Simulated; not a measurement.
## A strain series on CsCl (rocksalt): epitaxial in the xy plane

CsCl built on the rocksalt prototype, relaxed with r2SCAN in a plane-wave code, then strained (epitaxial in the xy plane; changes of length per length, axes as in the cell below) with the atoms relaxed again within the symmetry that is left. Space group Fm-3m (No. 225), cubic; conventional cell a = 7.005 Å, 42.96 Å³ an atom. Around Cs lie 6 Cl at 3.50 Å; around Cl lie 6 Cs at 3.50 Å. Simulation only: spin-unpolarised, and no claim that this is the phase found in nature.

```
CELL_PARAMETERS angstrom
0.00000 3.50229 3.50229
3.50229 0.00000 3.50229
3.50229 3.50229 0.00000
ATOMIC_POSITIONS crystal
Cs 0.00000 0.00000 0.00000
Cl 0.50000 0.50000 0.50000
```

Gaps are the least over each mesh (PBE 6×6×6, r2SCAN 6×6×6, HSE06 4×4×4 when unstrained) and the special points, which keep their unstrained names; stress is the change from the unstrained cell, compression positive.

```tsv
strain (%)	free normal strain (%)	gap, PBE (eV)	gap, r2SCAN (eV)	gap, HSE06 (eV)	edges, HSE06	in-plane stress, r2SCAN (GPa)	energy rise, r2SCAN (meV/atom)
-5.0	+1.43	5.012	5.558	6.249	X → Γ	+2.76	32.0
-1.34	+0.38	4.968	5.525	6.206	X → Γ	+0.55	2.0
-0.71	+0.23	4.948	5.508	6.189	X → Γ	+0.28	0.6
0.0	0.00	4.925	5.486	6.170	X → Γ	0.00	0.0
+5.43	-1.44	4.584	5.142	5.810	X → Γ	-1.32	22.5
```

Between zero and the nearest strains the slope of the HSE06 gap against strain is -0.027 eV per percent for negative and -0.066 for positive strain.

The runs are scalar-relativistic, without spin-orbit coupling.

The meshes of the hybrids are coarse, so their gaps aren't converged to the digits shown.

Wall time of the runs with 2 atoms in the input: PBE single point (5 runs), 0.52 to 1.7 s each; r2SCAN single point (5 runs), 1.3 to 4.2 s each; HSE06 single point (5 runs), 16 to 43 s each. They ran on 2 to 4 threads of Arm Neoverse N1 (where recorded). The times give a sense of scale, and aren't a controlled comparison. Some hosts were shared, so the times are rough. The program was a development build.
